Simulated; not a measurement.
# CaZn₂As₂, a known structure type with other elements, at an estimated volume

```xyz
5
Lattice="2.0980 3.6338 0.0000 -2.0980 3.6338 0.0000 0.0000 0.0000 7.1034" Properties=species:S:1:pos:R:3 pbc="T T T"
Zn   -0.0002    2.4227    4.4879
Zn    0.0002    4.8450    2.6155
As   -0.0002    2.4227    1.8511
As    0.0002    4.8450    5.2523
Ca    0.0000    0.0000    0.0000
```

Method: r2SCAN, no spin polarisation; PAW, plane waves to 500 eV, 7×7×4 Γ-centred mesh, fermi-dirac occupations (width 0.1 eV), atoms fixed.

(1) Metal or insulator? Give the gap.

(2) Which element gives electrons and which takes them?

(3) Is the cell too large or too small?

(4) Which atom feels the largest force, and which way?

(5) Describe some of the short contacts.

(6) Is it stable against the elements?

Origin: a known structure type with other elements, at an estimated volume, so it need not be a known compound.

Results:

(1) The gap is 0.79 eV, direct at the points sampled.

(2) Bader charges in e: Ca +1.46, Zn +0.57, As -1.30. In the mean Ca gives up most and As takes most.

(3) The pressure is -2.5 GPa (compression positive), so with the atoms held at these fractions the cell would first shrink.

(4) The largest is on As3 (and as large on other atoms): 0.08 eV/Å, components (0.00, 0.00, 0.08). It makes 72° with the line to a nearest neighbour, Zn2 at 2.54 Å.

(5) Zn–As at 2.54 Å: least valence density 0.36 e/Å³ and ELF 0.38 there. Ca–As at 3.05 Å: least valence density 0.13 e/Å³ and ELF 0.11 there, a closed-shell (ionic or weak) contact. Ca–Zn at 3.56 Å: least valence density 0.06 e/Å³ and ELF 0.04 there. Both are smooth PAW fields, read partly inside the augmentation spheres.

(6) -0.80 eV an atom against the elements' usual phases (free molecules for gases, crystals otherwise, with no correction for O₂ or N₂), so it is bound against them; other compounds may still compete. Relaxing would lower it.

Time and hardware: the run behind this (5 atoms in its input) needed 1.8 min (wall time) on one thread (processor not recorded). The program was a development build.
